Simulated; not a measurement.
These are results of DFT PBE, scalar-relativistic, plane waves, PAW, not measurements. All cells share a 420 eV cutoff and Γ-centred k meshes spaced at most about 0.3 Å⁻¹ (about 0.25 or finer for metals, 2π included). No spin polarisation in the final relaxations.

Temperature and zero-point effects are left out. All come from trial cells, and lower structures may exist.

Task: These unrelaxed guesses for SnGe are each relaxed within their symmetry. Order them by the energy at which they end, lowest first.
A.

Space group Pmmm (No. 47). a = 3.240 Å, b = 3.332 Å, c = 4.388 Å, α = 90.00°, β = 90.00°, γ = 90.00°
```json
{"atom": "Sn", "site": "1h", "symmetry": "mmm", "x": "0.5000", "y": "0.5000", "z": "0.5000"}
{"atom": "Ge", "site": "1a", "symmetry": "mmm", "x": "0.0000", "y": "0.0000", "z": "0.0000"}
```

B.

Space group I-4m2 (No. 119). a = 5.577 Å, b = 5.577 Å, c = 3.045 Å, α = 90.00°, β = 90.00°, γ = 90.00°
```tsv
atom	site	symmetry	x	y	z
Sn	2c	-4m2	0.0000	0.5000	0.2500
Ge	2a	-4m2	0.0000	0.0000	0.0000
```

Result: B (ends in I-4m2, 0 meV/atom), A (ends in Pmmm, 46 meV/atom). Even the lowest end lies +0.17 eV/atom against the elements.

Cells relaxed within their symmetry can be saddle points. Some structure types and database cells were kept out of the candidates from the start, so a known form may be missing.

Of two of the runs behind this (PBE cell relaxation; inputs of 2 atoms), the shorter needed 6.2 min of wall time and the longer 8.5 min, on one thread of AMD EPYC (Zen 3). Launch command: `dft run input.yaml --threads 1 --pin off --max-ram 2560MiB --backend cpu --events-out ev --progress --plain --runs-dir out`. The hosts were shared, so the times are rough. The program was a development build.
